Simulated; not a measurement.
Theory: DFT PBE, scalar-relativistic, plane waves, PAW. Settings: cutoff 420 eV, Γ-centred meshes spaced at most about 0.3 Å⁻¹, and about 0.25 Å⁻¹ or finer for metals (2π included), Gaussian smearing. No spin polarisation in the final relaxations.

These are static total energies at zero pressure.

Two forms of CsI₂ were relaxed alike.

A.

Space group P-6m2 (No. 187). a = 6.681 Å, b = 6.681 Å, c = 3.523 Å, α = 90.00°, β = 90.00°, γ = 120.00°
```
atom  site  symmetry       x       y       z
  Cs    1f      -6m2  0.6667  0.3333  0.5000
   I    1b      -6m2  0.0000  0.0000  0.5000
   I    1c      -6m2  0.3333  0.6667  0.0000
```

B.

Space group Fm-3m (No. 225). a = 8.996 Å, b = 8.996 Å, c = 8.996 Å, α = 90.00°, β = 90.00°, γ = 90.00°
| atom | site | symmetry | x | y | z |
| --- | --- | --- | --- | --- | --- |
| Cs | 4a | m-3m | 0.0000 | 0.0000 | 0.0000 |
| I | 8c | -43m | 0.2500 | 0.7500 | 0.7500 |

Question: Which would you expect to be lower, and how large is the difference?

Answer: A is lower, by 41 meV/atom. A has space group P-6m2 (No. 187), 45.4 Å³/atom and no gap on its mesh; B has the fluorite type, space group Fm-3m (No. 225), 60.7 Å³/atom and no gap. Counting I atoms around Cs (those within 1.25 times the shortest such distance or 1.15 times the sum of covalent radii, 1.27 where that leaves under three; a plus sign parts nearer from farther groups), A has Cs 3+6 and B has Cs 8. The denser one is the lower, and pressure would at first widen the difference. In A, Cs is surrounded by 2 Cs at 3.52 Å, 3 I at 3.86 Å and 6 I at 4.24 Å; around I on its first site lie 2 I at 3.52 Å, 3 Cs at 3.86 Å and 6 I at 4.24 Å; I on its second site is surrounded by 2 I at 3.52 Å, 6 Cs at 4.24 Å and 6 I at 4.24 Å. In B, Cs is surrounded by 8 I at 3.90 Å; I has 4 Cs at 3.90 Å and 6 I at 4.50 Å. Both come from invented guesses. A third cell relaxed alike, in P6/mmm, lies 66 meV/atom below the lower of the two.

These runs have no spin–orbit coupling, which can matter for I. In P-6m2, Fm-3m an odd number of electrons in the primitive cell allows no gap without spin; a larger cell or a magnetic state could open one. A magnetic state wasn't ruled out in cells without spin, among them Fm-3m. Cells relaxed within their symmetry can be saddle points.

Cost: 3 of the runs behind this (PBE cell relaxation; inputs of 3 atoms) took 56 s to 3.8 min of wall time each, on one thread of Intel Xeon Platinum 8259CL (Skylake/Cascade Lake). Launch command: `dft run input.yaml --threads 1 --pin off --max-ram 2560MiB --backend cpu --events-out ev --progress --plain --runs-dir out`. The hosts were shared with other jobs. The program was a development build.
